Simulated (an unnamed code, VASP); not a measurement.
One calculation of Hf2Si, two programs

The input INCAR:

```
SYSTEM = Hf2Si
ALGO = Normal
EDIFF = 1E-7
EDIFFG = -0.01
ENCUT = 600
GGA = PE
IBRION = 2
ISIF = 3
ISMEAR = 0
LASPH = .True.
LCHARG = .False.
LREAL = .False.
LWAVE = .False.
NELM = 100
NSW = 100
PREC = Accurate
SIGMA = 0.1
```

Contents of KPOINTS:

```
k-points
0
Gamma
  8 8 8
  0 0 0
```

The input POSCAR:

```
Hf2Si
1.0
    0.0000000000      3.9673603007      3.9673603007
    3.9673603007      0.0000000000      3.9673603007
    3.9673603007      3.9673603007      0.0000000000
Hf Si
4 2
Direct
    0.6250000000      0.6250000000      0.6250000000
    0.1250000000      0.6250000000      0.6250000000
    0.6250000000      0.6250000000      0.1250000000
    0.6250000000      0.1250000000      0.6250000000
    0.0000000000      0.0000000000      0.0000000000
    0.2500000000      0.2500000000      0.2500000000
```

Input for the unnamed code:

```yaml
crystal:
  lattice:
    - [0.0, 3.9673603007, 3.9673603007]
    - [3.9673603007, 0.0, 3.9673603007]
    - [3.9673603007, 3.9673603007, 0.0]
  atoms:
    - { symbol: Hf, position: [0.625, 0.625, 0.625] }
    - { symbol: Hf, position: [0.125, 0.625, 0.625] }
    - { symbol: Hf, position: [0.625, 0.625, 0.125] }
    - { symbol: Hf, position: [0.625, 0.125, 0.625] }
    - { symbol: Si, position: [0.0, 0.0, 0.0] }
    - { symbol: Si, position: [0.25, 0.25, 0.25] }
basis:
  ecutwfc: 420
kpoints:
  mp_grid: { grid: [8, 8, 8] }
hamiltonian:
  xc: pbe
scf:
  occupations: { method: gaussian, width: 0.1 }
output:
  forces: true
  stress: true
  eigenvalues: true
  write_density: true
  write_potential: true
  elf: true
  volumetric_format: npy
relax:
  adjacent_minimum: "off"
  f_tol: 0.01
  max_steps: 80
  cell: { stress_tol: 0.05 }
```

Change from the starting cell: species swapped into the TaCo2 type (Fd-3m, No. 227).

Alike in both runs: task relaxation of cell and atoms; functional PBE; k mesh 8 × 8 × 8; occupations gaussian, width 0.1 eV; no spin polarisation.

|  | VASP | unnamed code |
| --- | --- | --- |
| version | VASP 6.6.1 | unnamed code |
| potentials or method | VASP PAW PBE potentials, release 64 (Hf_pv, Si) | scalar-relativistic, plane waves, PAW |
| plane-wave cutoff (eV) | 600 | 420 |
| valence electrons in the cell | 48 | 112 |

|  | VASP | unnamed code | unnamed code less VASP |
| --- | --- | --- | --- |
| gap on the k mesh at the Fermi level, each at its own relaxed structure (eV) | none | none | - |
| relaxed volume (Å³/atom) | 20.86 | 20.93 | +0.070 |
| relaxed cell length with the largest relative difference (Å) | 5.615 | 5.621 | +0.0063 |

A gap of «none» marks a metal or a gap that the smearing closes. The two sets of potentials don't hold the same shells in valence.

The runs have no spin-orbit coupling, so splittings on Hf are missing.

Cost of the runs:

- unnamed code: 68 s of wall time on 1 thread of an Arm Neoverse V2, started by `dft run input.yaml --threads 1 --pin off --max-ram 2048MiB --backend cpu --events-out ev --progress --plain --runs-dir out`.

Each time is that of a single run on a host shared with other jobs, which can slow it. The unnamed code's time covers its whole relaxation, of 4 steps. The unnamed code was a development build.
